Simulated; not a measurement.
# Structures of BaTl2B: which is lowest?

Plane-wave DFT with scalar-relativistic PAW potentials, cutoff 420 eV, Γ-centred meshes chosen by cell and gap, Gaussian smearing with energies taken to zero width. Every cell was relaxed (cell and atoms) in a run of its own, within the symmetry of its start. Functional: PBE.

Relaxed structures (starts from databases or built by putting these elements on another compound's sites):
A. P6_3/mmc, 8 atoms in the computed cell, a = 4.306 Å, c = 13.979 Å; sites (symmetry × multiplicity) Ba -6m2 × 2, Tl 3m. × 4, B -3m. × 2; start: built
B. R-3m, 4 atoms in the computed cell, a = 4.318 Å, c = 20.967 Å; sites (symmetry × multiplicity) Ba -3m × 3, Tl 3m × 6, B -3m × 3; start: built
C. I-42d, 8 atoms in the computed cell, a = 7.247 Å, c = 10.191 Å; sites (symmetry × multiplicity) Ba -4.. × 4, Tl .2. × 8, B -4.. × 4; start: built

Q: Rank them by energy. Could pressure change the order?

A:
| structure | group | E − E(lowest) (meV/atom) | V (Å³/atom) | gap on mesh (eV) |
| --- | --- | --- | --- | --- |
| A | P6_3/mmc | 0.0 | 28.05 | 0.00 |
| B | R-3m | 4.1 | 28.21 | 0.00 |
| C | I-42d | 102 | 33.45 | 0.00 |

A and B are level within the 5 meV/atom that separate runs leave open. The two lowest differ in volume by under 3 %, too little for a first-order estimate of what pressure does to that pair (other pairs aren't weighed here). Other structures may lie lower than all of these, and vibrations aren't counted.

Spin-orbit coupling is left out, which matters for the bands of heavy elements. For Tl, Pb and Bi spin-orbit coupling shifts energies too.

Timing: 3 timed runs behind this (PBE cell relaxation; inputs of 4 to 8 atoms) took 2 to 12 min of wall time each, on one thread of various Arm Neoverse and Intel Xeon processors. Launch command: `dft run input.yaml --threads 1 --pin off --max-ram 2560MiB --backend cpu --events-out ev --progress --plain --runs-dir out`. The hosts were shared, so the times are rough. The program was a development build.
